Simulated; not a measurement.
# WS2: the cell at several levels of theory

One table from this session's results is given with a row withheld; the runs are named, their logs left out.

Program: an electronic-structure code. PAW datasets, plane waves, zero pressure. The values are computed, spin-unpolarised, and not measurements.

## The system as given

The sheet's in-plane cell has a = 3.601 Å, b = 3.601 Å (γ = 120.0°), and its outermost atoms lie 3.52 Å apart along the normal. Near W stand 6 S at 2.72 Å; near S stand 3 W at 2.72 Å.

Structure file:

```cif
data_structure
_symmetry_space_group_name_H-M 'P 1'
_symmetry_Int_Tables_number 1
_cell_length_a 3.6014
_cell_length_b 3.6014
_cell_length_c 18.0000
_cell_angle_alpha 90.000
_cell_angle_beta 90.000
_cell_angle_gamma 120.000
_cell_volume 202.18
loop_
_atom_site_label
_atom_site_type_symbol
_atom_site_fract_x
_atom_site_fract_y
_atom_site_fract_z
_atom_site_occupancy
W1 W 0.33333 0.66667 0.50000 1
S1 S 0.66667 0.33333 0.59767 1
S2 S 0.66667 0.33333 0.40233 1
```
Periodic in the plane only; c spans the vacuum.

The first run:

Contents of input.yaml:

```yaml
crystal:
  lattice:
    - [3.60135678, 0.0, 0.0]
    - [-1.80067839, 3.1188664596, 0.0]
    - [0.0, 0.0, 18.0]
  atoms:
    - { symbol: W, position: [0.3333333333, 0.6666666667, 0.5] }
    - { symbol: S, position: [0.6666666667, 0.3333333333, 0.5976745933] }
    - { symbol: S, position: [0.6666666667, 0.3333333333, 0.4023254067] }
  periodic: [true, true, false]
kpoints:
  mp_grid: { grid: [12, 12, 1] }
hamiltonian:
  xc: pbe
scf:
  occupations: { method: fermi_dirac, width: 0.02 }
relax:
  f_tol: 0.005
  cell: {}
output:
  write_density: true
  write_potential: true
  elf: true
  volumetric_format: npy
```

Command:

```
$ dft run input.yaml --threads 4 --pin off --max-ram 7372MiB --backend cpu --events-out ev --progress --plain --runs-dir out
```

Among the steps run: Relaxation with PBE; Relaxation with r2SCAN; Relaxing with PBEsol; Relaxing with LDA; Relaxing with HSE06.

One of the session's tables, all rows but one given; the rest of the session is left out.

| level | a (Å) | area (Å²/atom) |
| --- | --- | --- |
| PBE | 3.187 | 2.933 |
| r2SCAN | 3.180 | 2.920 |
| PBEsol | 3.146 | 2.856 |
| LDA | ? | ? |
| HSE06 | 3.158 | 2.879 |

Q: Estimate the row for LDA from the others.

The run gave: a (Å): 3.125; area (Å²/atom): 2.820. In the column «a (Å)» it is the lowest.

**Reading.** The first relaxation changed the area by -21.7 % from the start. The area runs from LDA (least) to PBE (most), a spread of 4.0 %, or 2.0 % in length if all axes shared it alike. The meshes differ: PBE 12×12×1, r2SCAN 12×12×1, PBEsol 12×12×1, LDA 12×12×1, HSE06 6×6×1.

Caveats from the session: Warnings in the runs' records: slab cell height set, xc potential rough in thin density.

Wall time of the runs with 3 atoms in the input: LDA relaxation, 22 s; PBEsol relaxation, 23 s; r2SCAN relaxation, 41 s; PBE relaxation, 45 s; HSE06 relaxation, 4.8 min. They ran on 4 threads of Arm Neoverse N1. The times give a sense of scale, and aren't a controlled comparison. The hosts were shared with other jobs. The program was a development build.
